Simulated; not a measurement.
## Settings compared: SrTiO$_{3}$

Launch command:

```bash
dft run input.yaml --threads 1 --pin off --max-ram 2560MiB --backend cpu --events-out ev --progress --plain --runs-dir out
```

input.yaml:

```yaml
crystal:
  lattice:
    - [3.941094, -0.000128, 0.033229]
    - [-0.000128, 3.946389, -0.034099]
    - [0.03338, -0.034254, 3.979944]
  atoms:
    - { symbol: Sr, position: [0.980723, 0.035947, 0.008728] }
    - { symbol: Ti, position: [0.479731, 0.511891, 0.498084] }
    - { symbol: O, position: [0.507002, 0.456737, 0.012677] }
    - { symbol: O, position: [0.508318, 0.99172, 0.501501] }
    - { symbol: O, position: [0.049889, 0.494693, 0.503043] }
kpoints:
  mp_grid: { grid: [5, 5, 5], shift: [0.5, 0.5, 0.5] }
magnetization:
  spin_polarized: false
scf:
  occupations: { method: fermi_dirac, width: 0.0405 }
hamiltonian:
  pseudopotentials: { kind: paw }
  xc: pbe
basis:
  ecutwfc: 420
output:
  forces: true
  stress: true
  eigenvalues: true
```

Origin of the cell: a cell with some sites substituted, so it need not be a known compound.

Output of this run (shortened):

```
SCF iter   1: F=—  HF=-7754.142385 eV  Δρ=1.51e-3  dr2=7.48e-4
SCF iter   2: F=—  HF=-7754.145373 eV  Δρ=7.59e-4  dr2=1.30e-4  defer=3
SCF iter   3: F=—  HF=-7754.145579 eV  Δρ=3.30e-4  dr2=2.84e-5  defer=3
SCF iter   4: F=—  HF=-7754.145505 eV  Δρ=5.93e-5  dr2=1.67e-6  defer=3
SCF iter   5: F=—  HF=-7754.145506 eV  Δρ=1.72e-5  dr2=1.86e-7  defer=3
SCF iter   6: F=-7754.145506 eV  HF=-7754.145506 eV  Δρ=4.05e-6  dr2=1.13e-8
SCF 1 converged in 6 iterations: F = -7754.145506 eV  dr2 = 1.13e-8
SCF converged after 6 iterations
Free energy (F): -7754.145506 eV
Harris-Foulkes:  -7754.145506 eV  (|F-HF|=1.08e-9)
Internal energy: -7754.145506 eV  (E = F + TS)
E sigma→0 (E₀):  -7754.145506 eV
Fermi energy:    10.829811 eV
--- Per-component energies (eV) ---
  E_band       = -224.552933
  E_kinetic    = 1049.283912
  E_local      = -2493.808834  (includes V_loc(G=0)·N_el)
  E_nonlocal   = 348.962792
  E_hartree    = 879.289669
  E_xc         = -496.399727
  E_vxc        = -572.110512  (∫ρ·V_xc dr)
  E_paw        = -4214.473237  (= ΣΔE_a)
  E_vpaw       = -315.465699  (= ΣTr[D̂ρ^β])
  E_aug_tail   = 0.007538  (compensation charges beyond the density's cutoff)
  E_ewald      = -2827.007620
  E_smearing   = -0.000000  (= −TS)
  Σ components = -7754.145506   (vs F -7754.145506, Δ=0.00e0)
--- Forces (eV/Å), atoms counted from 1 ---
  atom   1  Sr     0.263263    -0.393872    -0.143465
  atom   2  Ti     2.003110     0.123159     0.066313
  atom   3  O      0.586377     0.637934    -0.396443
  atom   4  O      0.713891    -0.320876     0.201744
  atom   5  O     -3.566626    -0.046345     0.271845
  max |Σ_I F_I| component: 1.39e-5 eV/Å
--- Stress (GPa, compression-positive) ---
       14.607689      -0.967807      -1.921620
       -0.967807       2.889358       1.681201
       -1.921621       1.681201      -0.666140
  P = ⅓ Tr σ = 5.6103 GPa (56.103 kbar)
```

The same input was run again with these changes:

1. `hamiltonian.xc` pbe → revpbe
2. `hamiltonian.hubbard` default → { sites: [{ species: Ti, l: d, u_eff: 4.0 }], double_counting: fll }; `crystal.symmetry` default → { detect: false }
3. `kpoints.mp_grid.grid` [5, 5, 5] → [8, 8, 8]
4. `scf.mixing.algorithm` default → broyden; `scf.mixing.beta` default → 0.2; `scf.mixing.ndim` default → 8; typed moments: none

```csv
run,end,SCF iterations,P (GPa),max force component (eV/Å),moment (μB),ΔE(σ→0) (meV/atom)
base,converged,6,5.61,3.567,–,0
1,converged,6,8.87,3.626,–,–
2,converged,10,7.21,3.974,–,–
3,converged,6,5.61,3.566,–,0.06
4,converged,8,5.61,3.567,–,0.00
```

Energies are compared only where functional, datasets, charge and starting cell are the same.

Run 1: forces of this functional can be a tenth off on datasets made under PBE.

The base run took 10 s on 1 thread of Arm Neoverse V1, on a shared host, peak memory 0.38 GiB, from the program's own first density.
